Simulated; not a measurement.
input.yaml

```yaml
crystal:
  lattice:
    - [4.9258318957, 0.0, 0.0]
    - [-2.4629159479, 4.2658955565, 0.0]
    - [0.0, 0.0, 2.9307664872]
  atoms:
    - { symbol: Cd, position: [0.0, 0.0, 0.0] }
    - { symbol: Cd, position: [0.3333333333, 0.6666666667, 0.5] }
    - { symbol: Cd, position: [0.6666666667, 0.3333333333, 0.5] }
hamiltonian:
  xc: lda
  pseudopotentials:
    kind: paw
    paw:
      Cd: "pseudopotentials/Cd.paw"
basis:
  ecutwfc: 420
  fft_grid_basis: typed
kpoints:
  mp_grid: { grid: [8, 8, 12], shift: [0, 0, 0] }
magnetization:
  spin_polarized: false
scf:
  occupations: { method: fermi_dirac, width: 0.1 }
  lower_state_search: "off"
output:
  stress: true
```

and its output:

```
Warning: the record states the generating functional pbe (its physics header spells it `PBE`), which answers neither for hamiltonian.xc's functional nor for the lda family's — results may be inconsistent (PPs are generated against a specific XC)
Engine: dft, aarch64-unknown-linux-gnu
Pseudopotentials: kind: paw
Pseudopotential: Cd, paw, valence charge 20, recommended cutoff 420 eV (normal) 
Functional definition: SPW92
  exchange = slater_x
  correlation = pw_c
Crystal: 3 atoms, lattice volume = 61.584 Å³
Basis set: ecut = 420 eV, 1191 PW (Γ)
Bands: 35, of which v1, the nominal top of the filled ones, is band 30 counted from 1 (29 counted from 0)
Symmetry: 24 space group operations
Space group: P6/mmm (ITA 191), of the structure as read, at distance tolerance 3.9e-5 Å
k-points: 70 of 768
Non-local potential: Cd, projectors of the file, l = 0: 3, l = 1: 2, l = 2: 2, l = 3: 1
PAW form: soft (Blöchl's): semilocal exchange-correlation on the pseudo side does not see the compensation charge
PAW frozen core: Cd, regenerated for the run's functional, and the local potential with it (the file was generated under x = pbe(κ = 0.804, μ = 0.2195149727645171), c = pbe(β = 0.06672455060314922))
PAW one-centre angular grid: Cd, 590 points (default); XC on 64 Gauss nodes
Initial density: superposition of atomic densities (neutral atoms: chi_scale 0, normalization atom), corrected by the library's trained network
Initial wavefunctions: pseudopotential atomic-orbital guess
Functional: x = slater, c = lda
SCF iter   1: F=—  HF=-24353.412931 eV  |F-HF|=—  |Δ(HF+E_count)|=         —  Δρ=1.00e-2  dr2=4.14e-2  ethr=1.77e-3  ⟨swp⟩=5.6  Hψ=8474  notcnv=0
SCF iter   2: F=—  HF=-24353.400449 eV  |F-HF|=—  |Δ(HF+E_count)|=   1.25e-2  Δρ=3.34e-3  dr2=3.83e-3  ethr=6.91e-5  ⟨swp⟩=2.1  Hψ=4152  notcnv=0
SCF iter   3: F=—  HF=-24353.399465 eV  |F-HF|=—  |Δ(HF+E_count)|=   9.85e-4  Δρ=1.08e-3  dr2=2.53e-4  ethr=6.39e-6  ⟨swp⟩=2.0  Hψ=3505  notcnv=0  defer=1
SCF iter   4: F=—  HF=-24353.399472 eV  |F-HF|=—  |Δ(HF+E_count)|=   7.62e-6  Δρ=1.23e-4  dr2=1.06e-5  ethr=4.22e-7  ⟨swp⟩=2.6  Hψ=4256  notcnv=0  defer=1
SCF iter   5: F=—  HF=-24353.399463 eV  |F-HF|=—  |Δ(HF+E_count)|=   9.14e-6  Δρ=2.97e-5  dr2=4.43e-7  ethr=1.77e-8  ⟨swp⟩=2.5  Hψ=3668  notcnv=0  defer=1
SCF iter   6: F=-24353.399463 eV  HF=-24353.399463 eV  |F-HF|=5.02e-9  |Δ(HF+E_count)|=   7.28e-8  Δρ=3.96e-6  dr2=8.61e-9  ethr=1.67e-10  ⟨swp⟩=4.0  Hψ=7853  notcnv=0
SCF 1 converged in 6 iterations: F = -24353.399463 eV  dr2 = 8.61e-9
SCF converged after 6 iterations
Free energy (F): -24353.399463 eV
Harris-Foulkes:  -24353.399463 eV  (|F-HF|=5.02e-9)
Internal energy: -24353.366918 eV  (E = F + TS)
E sigma→0 (E₀):  -24353.383191 eV
Entropy (-TS):   -0.032545 eV (-10.848 meV/atom)
Fermi energy:    15.339353 eV
--- Per-component energies (eV) ---
  E_band       = -1146.601026
  E_kinetic    = 1517.707526
  E_local      = -8552.172479  (includes V_loc(G=0)·N_el)
  E_nonlocal   = 118.188474
  E_hartree    = 4027.682307
  E_xc         = -528.989093
  E_vxc        = -667.337874  (∫ρ·V_xc dr)
  E_paw        = -11838.346397  (= ΣΔE_a)
  E_vpaw       = -1618.354483  (= ΣTr[D̂ρ^β])
  E_aug_tail   = 0.000031  (compensation charges beyond the density's cutoff)
  E_ewald      = -9099.736994
  E_core_change = 2.299706  (= ΣΔE_core)
  E_smearing   = -0.032545  (= −TS)
  E_closure    = -0.000000  (closes the sum)
  Σ components = -24353.399463   (vs F -24353.399463, Δ=0.00e0)
--- Stress (GPa, compression-positive) ---
        0.249860       0.000000       0.000000
        0.000000       0.249860       0.000000
        0.000000       0.000000      -0.443660
  P = ⅓ Tr σ = 0.0187 GPa (0.187 kbar)
```

Run time: the run behind this (3 atoms in its input) took 3.4 s of wall time on 2 threads (processor not recorded). The program was a development build.
